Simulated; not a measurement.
Theory: DFT PBE, scalar-relativistic, plane waves, PAW. All cells share a 420 eV cutoff and Γ-centred k meshes spaced at most about 0.3 Å⁻¹ (about 0.25 or finer for metals, 2π included). No spin polarisation.

These are static total energies at zero pressure.

Two forms of Hf3Si2 were relaxed alike.

A.

```
Hf Si
1.0
     4.02532    0.00000    0.00000
    -2.01266    3.48603    0.00000
     0.00000    0.00000    7.19915
Hf Si
3 2
Direct
  0.00000 0.00000 0.00000
  0.33333 0.66667 0.64016
  0.66667 0.33333 0.35984
  0.33333 0.66667 0.19698
  0.66667 0.33333 0.80302
```

B.

```
Hf Si
1.0
    -1.98347    2.89648    4.01030
     1.98347   -2.89648    4.01030
     1.98347    2.89648   -4.01030
Hf Si
3 2
Cartesian
  0.0000 0.0000 0.0000
  1.9835 0.0000 2.3608
  0.0000 2.8965 1.6495
  0.0000 1.1864 4.0103
  1.9835 1.7101 0.0000
```

Question: Which form is favoured at zero pressure, and by what margin per atom?

Answer: B is lower, by 227 meV/atom. A has space group P-3m1 (No. 164), 20.2 Å³/atom and no gap on its mesh; B has space group Immm (No. 71), 18.4 Å³/atom and no gap. Counting Si atoms around Hf (those within 1.25 times the shortest such distance or 1.15 times the sum of covalent radii, 1.27 where that leaves under three; a plus sign parts nearer from farther groups; a slash parts the counts of unlike sites), A has Hf 3+1/6 and B has Hf 4/6. B holds Si–Si pairs (shortest 2.37 Å); in A the shortest Si–Si distance is 3.67 Å. The denser one is the lower, and pressure would at first widen the difference. In A, Hf on a site of symmetry -3m is surrounded by 6 Si at 2.72 Å; Hf on a site of symmetry 3m has 3 Si at 2.60 Å, 3 Hf at 3.08 Å and 1 Si at 3.19 Å; Si has 6 Hf at 2.60–2.72 Å. In B, Hf on a site of symmetry mmm has 4 Si at 2.62 Å, 4 Hf at 3.08 Å and 4 Hf at 3.33 Å; around Hf on a site of symmetry mm2 lie 6 Si at 2.84–2.92 Å, 2 Hf at 3.08 Å, 3 Hf at 3.30–3.33 Å and 4 Hf at 3.58 Å; Si is surrounded by 1 Si at 2.37 Å, 2 Hf at 2.62 Å and 6 Hf at 2.84–2.92 Å. Both come from invented guesses. The lowest form computed isn't among them: it has space group P4/mbm (No. 127), 18.1 Å³/atom, is reached from a Materials Project cell and lies 191 meV/atom below the best shown.

Spin–orbit coupling, which can matter for Hf, is left out. Cells relaxed within their symmetry can be saddle points. Some candidate types were left out of the draw beforehand, so a known form may be missing.
